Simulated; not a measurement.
**AlH3 with Sc replacing Al: Gradients around a point defect**

Defect: Sc replacing Al, neutral cell, 32 atoms; a supercell of AlH3 (space group R-3c) built from an entry of the Crystallography Open Database (COD), with the ions relaxed around the defect (PBE).

Space group R-3:H (No. 148); a = 8.8618, c = 11.7744 Å, γ = 120.00°.

```
site  Wyckoff  site symmetry       x       y       z
  Sc       3a            -3.  0.0000  0.0000  0.0000
 Al2       9e             -1  0.1667  0.8333  0.3333
 Al5       3b            -3.  0.0000  0.0000  0.5000
 Al6       9d             -1  0.8333  0.1667  0.1667
  H9      18f              1  0.9808  0.1495  0.5813
 H10      18f              1  0.5090  0.6650  0.5731
 H11      18f              1  0.9934  0.6508  0.5921
 H12      18f              1  0.8189  0.8235  0.2474
```

One atom of each set is listed; the run and its k-mesh use a cell of 32 atoms with edges of 6.45, 6.45, 6.45 Å.

The numbers come from a DFT calculation (r2SCAN, plane waves and PAW, scalar-relativistic, 500 eV cutoff, Γ-centred 3×3×3 k-points, Fermi–Dirac smearing 0.01 eV).

C_Q = eQV_zz/h, which is 24.18 MHz for Q = 1 b and V_zz = 10²¹ V/m²; η = (V_xx − V_yy)/V_zz.

Moments used: Q(45Sc) = -220.0 mb; Q(2H) = 2.858 mb; Q(27Al) = 146.6 mb.

The last gradient column comes from a run on the pure host: its own cell of 8 atoms at the same lattice, r2SCAN, 9×9×9 k-points, ions relaxed with PBE. Small differences can come from the two k-meshes.

(1) List the sites by distance from the defect with their parameters.

Results:

(1) The run is not spin-polarised.

```tsv
site	atoms alike	distance (Å)	to the next image (Å)	V_zz (10²¹ V/m²)	η	C_Q (MHz)	V_zz (η) in the pure host
Sc	1	0.00	6.45	-0.31	0.00	1.65	Al <0.005
H10	6	1.91	4.76	1.12	0.24	0.078	1.27 (0.16)
H11	6	3.07	4.18	1.14	0.20	0.079	1.27 (0.16)
Al6	3	3.22	3.22	-2.14	0.03	-7.60	<0.005
H12	6	3.32	3.98	1.18	0.18	0.082	1.27 (0.16)
H9	6	4.18	4.84	1.31	0.15	0.090	1.27 (0.16)
Al2	3	4.43	4.43	0.31	0.13	1.11	<0.005
Al5	1	5.48	5.48	0.12	0.00	0.412	<0.005
```

Against the pure host, among the host's own atoms, the gradient tensor moves most on Al6 at 3.22 Å, by 2.14 along its most changed direction (V_zz from <0.005 to -2.14); on Al5, the farthest listed (5.48 Å), it moves by 0.12.

The impurity has 6 H at 1.91 Å.

The defect repeats with the cell of 32 atoms, so it feels its images. Al6, Al2 and Al5 lie about as near to a second image as to the first, so V_zz and η there (zeros too) aren't those beside a lone defect. The relaxation keeps the site symmetry -3 of the start, so the impurity can't leave its site; a start off the site could end lower. With these PAW files V_zz is typically within 2 to 3 % of all-electron values, but misses above 10 % occur on Al.

The run took 30 s of wall time (30 s of CPU time) and 0.97 GiB at its peak, on 1 thread of Arm Neoverse V1 (aarch64; 8 cores open to the job, memory cap 2.5 GiB, no GPU), a shared host with a load of 1.0 a core.
